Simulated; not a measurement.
## Bi started on a Ba site in cubic perovskite BaTiO3, 40 atoms, charge +3

All numbers come from an electronic-structure code (PAW, plane waves, no spin–orbit coupling) at the single k point (¼, ¼, ¼) without its symmetry partners. The atoms were relaxed with PBEsol in a fixed cell; other functionals are single points on those atoms unless said otherwise. The valence top and gap of the host come from its small cell on a dense mesh, with the band extrema sought between the mesh points, lined up by the mean potential, PBEsol gap 1.81 eV, r²SCAN gap 2.22 eV. The charge correction uses an assumed dielectric constant of 300.

Cell: a = 7.940 Å, b = 7.940 Å, c = 7.940 Å, α = 90.00°, β = 90.00°, γ = 90.00°.

Nearest atoms after relaxation, from the placed atom (for vacancies from the middle of the vacant sites): O at 2.28 Å, O at 2.28 Å, O at 2.29 Å, O at 2.81 Å, O at 2.81 Å, O at 2.81 Å, O at 2.82 Å, O at 2.82 Å.

Chemical potentials μ are those of reference phases of the elements at zero temperature by the same functional (the usual solids, diamond for C, grey Sn, and the molecules H2, N2, O2, F2, Cl2, Br2 and S8).

| functional | E(defect) − E(host) − Σ nμ + q·E_VBM (eV) | monopole (eV) | alignment (eV) | formation energy at E_F = VBM (eV) | moment (μB) | wall time, shared host |
| --- | --- | --- | --- | --- | --- | --- |
| PBEsol | 3.30 | 0.08 | 0.31 | 3.69 | 2.0 | 13 s on NVIDIA GB200 (relaxation) |

Estimate the formation energy and moment that r²SCAN gives on these atoms.

3.68 eV at E_F = VBM (3.29 eV before the monopole term 0.08 eV and the alignment 0.31 eV), moment 2.0 μB.

How does the monopole term follow by hand for this cubic cell?

q²·α·e²/(4πε₀)/(2εL) with the Madelung constant α = 2.837 and e²/4πε₀ = 14.40 eV·Å: 9 × 2.837 × 14.40 / (2 × 300 × 7.940) = 0.08 eV.

r²SCAN one-electron levels near the gap (the ten most localised at most), from the host's valence top, not corrected for the charge's images:

```
level (eV)  spin  filling  atoms sharing it  element of the atom with most weight
     -0.27    up     0.00              17.9                                spread
```

The charge may sit partly in a band of the host, at the cell's one k point and not at the band edge; then the formation energy is too high and the charge correction doesn't apply as it stands.

All elements are taken at their own reference at once; growth conditions shift these energies, within the limits that competing phases set.

The ideal cubic host may itself distort, and that gain is in these energies.

One k point and a cell of this size can leave errors of several tenths of an eV in such numbers.
